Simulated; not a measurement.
The calculation used DFT PBE, scalar-relativistic, plane waves, PAW. All cells share a 420 eV cutoff and Γ-centred k meshes spaced about 0.3 Å⁻¹ or finer (0.25 for metals, 2π included). No spin polarisation.

These are static total energies at zero pressure.

Two forms of SrB₃Pd₂ were relaxed alike.

1.

Space group Pm (No. 6). a = 4.853 Å, b = 3.045 Å, c = 5.538 Å, α = 90.00°, β = 101.33°, γ = 90.00°
```tsv
atom	site	symmetry	x	y	z
Sr	1b	m	0.1119	0.5000	0.7482
B	1b	m	0.6707	0.5000	0.0568
B	1a	m	0.4844	0.0000	0.1477
B	1a	m	0.6448	0.0000	0.8995
Pd	1b	m	0.5478	0.5000	0.4351
Pd	1a	m	0.0403	0.0000	0.2127
```

2.

Space group P2/m (No. 10). a = 4.178 Å, b = 5.439 Å, c = 4.991 Å, α = 90.00°, β = 101.92°, γ = 90.00°
```csv
atom,site,symmetry,x,y,z
Sr,1b,2/m,0.0000,0.5000,0.0000
B,1a,2/m,0.0000,0.0000,0.0000
B,2m,m,0.9123,0.0000,0.6522
Pd,2m,m,0.5722,0.0000,0.2605
```

**Question.** Which form is favoured at zero pressure, and by what margin per atom?

**Answer.** Cell 1 is lower, by 23 meV/atom. Cell 1 has space group Pm (No. 6), 13.4 Å³/atom and no gap on its mesh; cell 2 has space group P2/m (No. 10), 18.5 Å³/atom and no gap. Counting B atoms around Pd and Sr (those within 1.25 times the shortest such distance or 1.15 times the sum of covalent radii; a plus sign parts nearer from farther groups; a slash parts the counts of unlike sites), cell 1 has Sr 8, Pd 3/4+1 and cell 2 has Sr 2+4, Pd 3+2. Cell 1 and cell 2 both hold B–B chains. The denser one is the lower, and pressure would at first widen the difference. In cell 1, Sr is surrounded by 8 B at 2.91–2.99 Å, 4 Pd at 2.94–3.07 Å, 2 Sr at 3.05 Å and 2 Pd at 3.29 Å; B on its first site is surrounded by 2 B at 1.75 Å, 2 B at 1.89 Å, 3 Pd at 2.29–2.38 Å and 2 Sr at 2.91–2.99 Å; Pd on its first site is surrounded by 3 B at 2.18–2.29 Å, 2 Sr at 2.94–2.99 Å, 2 B at 2.95 Å and 4 Pd at 2.95–3.05 Å; 3 more sites not described. In cell 2, Sr is surrounded by 2 B at 2.72 Å, 4 B at 3.21 Å and 8 Pd at 3.64–3.68 Å; around B on a site of symmetry 2/m lie 2 B at 1.70 Å, 4 Pd at 2.42–2.47 Å and 2 Sr at 2.72 Å; Pd is surrounded by 3 B at 2.11–2.17 Å, 2 B at 2.42–2.47 Å, 2 Pd at 2.54–2.58 Å, 4 B at 3.61–3.75 Å and 4 Sr at 3.64–3.68 Å; 1 more site not described. Both come from trial cells of a structure search, whose lowest cell (Cmmm, 12.6 Å³/atom) lies 32 meV/atom below the lower of the two.

For metals, differences of a few meV/atom aren't resolved. Trial moments fell under 0.15 μB along the way in Pm and P2/m; another start might hold them. Cells relaxed within their symmetry can be saddle points. Some candidate types were left out of the draw beforehand, so a known form may be missing.

Wall time of the runs with 6 atoms in the input, where recorded: PBE single point (2 runs), 35 to 41 s each; PBE cell relaxation (3 runs), 57 s to 5.8 min each. They ran on one thread of Arm Neoverse V2. Launch command: `dft run input.yaml --threads 1 --pin off --max-ram 2560MiB --backend cpu --events-out ev --progress --plain --runs-dir out`. This isn't a like-for-like benchmark. The hosts were shared with other jobs. The program was a development build.
